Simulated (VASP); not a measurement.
# Settings for PbTe: free-energy difference between two settings

PbTe, Fm-3m (no. 225), 8 atoms in the cell. PBE, thermodynamic integration between two settings; PAW potentials Pb, Te (PBE set). VASP 6.6.1.

Wanted: free-energy difference within 2 meV/atom.

Temperature (K): 750; Difference taken: PBE-D3 less PBE.

The series start from Coupling points: 2; Time per coupling point (ps): 1. Each series keeps the choices made before it, and each single choice may use up half of a tolerance.

## Coupling points

| Coupling points | Free-energy difference (meV/atom) | Time (s) |
|---|---|---|
| 1 | -266.4 | 252 |
| 2 | -266.3 | 564 |
| 3 (reference) | -266.3 | 776 |

Chosen: 1, the loosest value from which every tighter one stays within half of the tolerance.

## Time per coupling point (ps)

| Time per coupling point (ps) | Free-energy difference (meV/atom) | Time (s) |
|---|---|---|
| 0.3 | -269.6 | 78 |
| 1 | -266.4 | 252 |
| 3 (reference) | -266.5 | 773 |

Chosen: 1.

A joint check of all choices isn't shown.

## The input

01/INCAR:
```
PREC = Normal
ENCUT = 240
EDIFF = 1e-05
LREAL = .FALSE.
ALGO = Fast
NELMIN = 4
NELM = 100
ISYM = 0
ISMEAR = 0
SIGMA = 0.05
LWAVE = .FALSE.
LCHARG = .FALSE.
IBRION = 0
ISIF = 2
TEBEG = 750
POTIM = 3.0
RANDOM_SEED = 618232 0 0
MDALGO = 2
SMASS = 0
VCAIMAGES = 0.5
NCORE_IN_IMAGE1 = 2
NSW = 333
IVDW = 11
```

02/INCAR:
```
PREC = Normal
ENCUT = 240
EDIFF = 1e-05
LREAL = .FALSE.
ALGO = Fast
NELMIN = 4
NELM = 100
ISYM = 0
ISMEAR = 0
SIGMA = 0.05
LWAVE = .FALSE.
LCHARG = .FALSE.
IBRION = 0
ISIF = 2
TEBEG = 750
POTIM = 3.0
RANDOM_SEED = 618232 0 0
MDALGO = 2
SMASS = 0
VCAIMAGES = 0.5
NCORE_IN_IMAGE1 = 2
NSW = 333
```

INCAR:
```
SYSTEM = TePb
  PREC = Normal
  ENCUT = 240
  EDIFF = 1E-5
  LREAL = .FALSE.
  ALGO = Fast
  NELMIN = 4
  NELM = 100
  ISYM = 0
  ISMEAR = 0
  SIGMA = 0.05
  LWAVE = .FALSE.
  LCHARG = .FALSE.
  IBRION = 0
  ISIF = 2
  TEBEG = 750
  POTIM = 3.0
  RANDOM_SEED = 618232 0 0
  MDALGO = 2
  SMASS = 0
  VCAIMAGES = 0.5
  NCORE_IN_IMAGE1 = 2
  NSW = 333
```

01/KPOINTS:
```
k-points
0
Gamma
  2 2 2
```

02/KPOINTS:
```
k-points
0
Gamma
  2 2 2
```

KPOINTS:
```
k-points
0
Gamma
  2 2 2
```

01/POSCAR:
```
TePb
1.0
    6.4620000000      0.0000000000      0.0000000000
    0.0000000000      6.4620000000      0.0000000000
    0.0000000000      0.0000000000      6.4620000000
Pb Te
4 4
Direct
    0.0000000000      0.0000000000      0.0000000000
    0.0000000000      0.5000000000      0.5000000000
    0.5000000000      0.0000000000      0.5000000000
    0.5000000000      0.5000000000      0.0000000000
    0.5000000000      0.0000000000      0.0000000000
    0.5000000000      0.5000000000      0.5000000000
    0.0000000000      0.0000000000      0.5000000000
    0.0000000000      0.5000000000      0.0000000000
```

02/POSCAR:
```
TePb
1.0
    6.4620000000      0.0000000000      0.0000000000
    0.0000000000      6.4620000000      0.0000000000
    0.0000000000      0.0000000000      6.4620000000
Pb Te
4 4
Direct
    0.0000000000      0.0000000000      0.0000000000
    0.0000000000      0.5000000000      0.5000000000
    0.5000000000      0.0000000000      0.5000000000
    0.5000000000      0.5000000000      0.0000000000
    0.5000000000      0.0000000000      0.0000000000
    0.5000000000      0.5000000000      0.5000000000
    0.0000000000      0.0000000000      0.5000000000
    0.0000000000      0.5000000000      0.0000000000
```

Commands:
```
cat potpaw_PBE.64/Pb/POTCAR potpaw_PBE.64/Te/POTCAR > POTCAR
mpirun -np 4 vasp_std > vasp.out
```

The chosen input took VASP 6.6.1 252 s on 4 cores (AMD EPYC 9R45 (Zen 5)), a shared host.
